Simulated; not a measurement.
Si₄Mo₃: from a coarse screen to converged energies

All numbers below come from DFT PBE, scalar-relativistic, plane waves, PAW. The screen uses 420 eV, coarse Γ-centred meshes (up to 0.6 Å⁻¹ on the start cell), Gaussian smearing of 0.2 eV, tolerances of 0.08 eV/Å and 0.8 GPa and 16 steps at most, with the symmetry of each start kept. No spin polarisation. Energies are free energies per atom, good to about 0.1 eV/atom between metallic cells, end volumes are rough, and groups of ends are read at 0.1 Å.

The best distinct ends for Si₄Mo₃, in the order of the screen (coordination counts Si atoms around Mo (those within 1.25 times the shortest such distance or 1.15 times the sum of covalent radii; a plus sign parts nearer from farther groups; a slash parts the counts of unlike sites)):

```json
{"cell": "1", "form": "I4/mmm", "sites": "Si 4e, 4e; Mo 2a, 4e", "coordination": "Mo 5+1/10", "k mesh": "7×7×7", "V (Å³/atom)": "13.9", "ΔF (meV/atom)": "0"}
{"cell": "2", "form": "I-43d", "sites": "Si 16c; Mo 12a", "coordination": "Mo 8", "k mesh": "3×3×3", "V (Å³/atom)": "14.8", "ΔF (meV/atom)": "467"}
{"cell": "3", "form": "P6/mmm", "sites": "Si 2e, 2c; Mo 3g", "coordination": "Mo 8", "k mesh": "4×4×2", "V (Å³/atom)": "15.2", "ΔF (meV/atom)": "492"}
```

Each was then relaxed again at the same cutoff on a converged mesh (about 0.25 Å⁻¹ or finer for metals, 0.3 Å⁻¹ for insulators) with narrower smearing and tight tolerances.

**Question.** Does the order hold, and how far do the energies move?

**Answer.** The order holds; relative to cell 1, the largest shift is 34 meV/atom, for cell 3.

| cell | k mesh | smearing (eV) | V (Å³/atom) | ΔE (meV/atom) | shift from the screen (meV/atom) | gap on mesh (eV) |
| --- | --- | --- | --- | --- | --- | --- |
| 1 | 14×14×14 | 0.10 | 13.9 | 0 | 0 | 0.00 |
| 2 | 6×6×6 | 0.10 | 14.7 | 466 | -1 | 0.00 |
| 3 | 6×6×8 | 0.10 | 15.2 | 527 | 35 | 0.00 |

Energies count from cell 1; meshes are those of each computed cell. The screen's values are free energies at wide smearing, which favour metallic cells; the refined ones are extrapolated to zero smearing.

Trial moments fell under 0.15 μB along the way in I4/mmm, I-43d and P6/mmm; another start might hold them. Some types were kept out of the candidates beforehand, so the set may lack a known form.

Wall times with 7 to 14 atoms in the input, where recorded: PBE single point (3 runs), 12 to 34 s each; PBE cell relaxation (6 runs), 19 s to 3 min each. They ran on one thread of Intel Xeon 6975P-C (Granite Rapids). Launch command: `dft run input.yaml --threads 1 --pin off --max-ram 2560MiB --backend cpu --events-out ev --progress --plain --runs-dir out`. This isn't a like-for-like benchmark. The hosts were shared, and the program was a development build.
